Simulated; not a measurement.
YbSi2 with scf.eigensolver.kind, basis.precision, kpoints.mp_grid.grid, basis.xc_grid changed

All numbers are calculated (r2SCAN, no spin polarisation, no spin-orbit coupling; PAW set soft_2, 500 eV, k-mesh 3×3×3), not measured. These are the settings of the reference run.

Cell:

```
cell
1.0
     0.0000    0.0000   -7.9101
    -8.0097    0.0000    0.0000
     4.0049    6.9366    0.0000
Yb Si
8 16
Direct
  0.5000 0.5000 0.5000
  0.0000 0.5000 0.5000
  0.5000 0.0000 0.5000
  0.0000 0.0000 0.5000
  0.5000 0.5000 0.0000
  0.0000 0.5000 0.0000
  0.5000 0.0000 0.0000
  0.0000 0.0000 0.0000
  0.2500 0.6667 0.3333
  0.7500 0.6667 0.3333
  0.2500 0.1667 0.3333
  0.7500 0.1667 0.3333
  0.2500 0.6667 0.8333
  0.7500 0.6667 0.8333
  0.2500 0.1667 0.8333
  0.7500 0.1667 0.8333
  0.2500 0.3333 0.1667
  0.7500 0.3333 0.1667
  0.2500 0.8333 0.1667
  0.7500 0.8333 0.1667
  0.2500 0.3333 0.6667
  0.7500 0.3333 0.6667
  0.2500 0.8333 0.6667
  0.7500 0.8333 0.6667
```

The reference run of this cell is solved again as a single point with these keys changed:

| key | reference run | changed run |
| --- | --- | --- |
| scf.eigensolver.kind | not typed | davidson |
| basis.precision | not typed | f64 |
| kpoints.mp_grid.grid | [3, 3, 3] | [2, 2, 2] |
| basis.xc_grid | 3 | 2 |

Task: How far do the results move?

Result: 

| quantity | reference run | changed run |
| --- | --- | --- |
| energy, changed less reference (meV an atom) | 0 | -50.3 |
| pressure (GPa) | 0.4 | 1.0 |
| largest force (eV/Å) | 0.00 | 0.00 |
| gap on the mesh (eV) | 0.00 | 0.00 |

The energy moves by 50 meV an atom (1.21 eV for the cell). It took 15 iterations from the trained starting density.

Caveats: the reference run: 4f shell without a U, which puts 4f levels too near the Fermi level; a single point, atoms not relaxed again.

Run times: 4 timed runs behind this (inputs of 3 to 24 atoms) needed 2 to 4.8 s of wall time each, on 8 threads of AMD EPYC 9R45 (Zen 5). Among them: r2SCAN cell relaxation (2 runs, 3 atoms), 2 to 2.2 s each; r2SCAN single point (24 atoms), 3.6 s. Launch command: `dft run input.yaml --threads 8 --pin off --max-ram 14336MiB --backend cpu --events-out ev --progress --plain --runs-dir out`. This isn't a like-for-like benchmark. The hosts were shared with other jobs. The program was a development build.
